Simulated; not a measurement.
## A sheet of TiTe2 under strain

A free-standing layer, 3 atoms in a cell of 3.687 × 3.687 Å at 120° (1H type), 3.58 Å between its outer nuclei, built from a prototype, its stability not tested in these runs. The program: PBE+D3(BJ), PAW, 420 eV, 12×12×1 mesh. It is strained by x per cent equally along both axes, atoms relaxed; y is the tensile stress along x per length. The small cell can't ripple, as a free sheet would under compression.

```tsv
x (%)	y (N/m)
-4.0	-2.36
-2.0	?
0.0	0.00
2.0	1.48
4.0	2.73
7.0	4.26
```

Q: Fit y = c1 x + c2 x² to the other rows, give the stiffness, and predict the missing row.

A: Least squares on the rows shown. y = 0.6220 x + 0.0007726 x². The stiffness C11 + C12 is 100 c1 = 62 N/m. With a term in x³ added, the coefficient of x becomes 0.7003, 13 % more, which shows how far this figure hangs on the form. At x = -2.0 the fit asked for gives -1.24 N/m. The run gave -1.18 N/m, so the fit is 0.06 N/m too low, within the rms miss on the fitted rows (0.19 N/m).

Spin polarisation was left out, and a magnetic state may lie lower. Where the gap has closed, the smearing of 0.02 eV or less is narrow for a metal on this mesh.

Wall time of the runs with 3 atoms in the input, where recorded: PBE+D3(BJ) cell relaxation, 44 s; PBE+D3(BJ) relaxation (5 runs), 60 to 95 s each. They ran on one thread (processor not recorded). This isn't a like-for-like benchmark. The program was a development build.
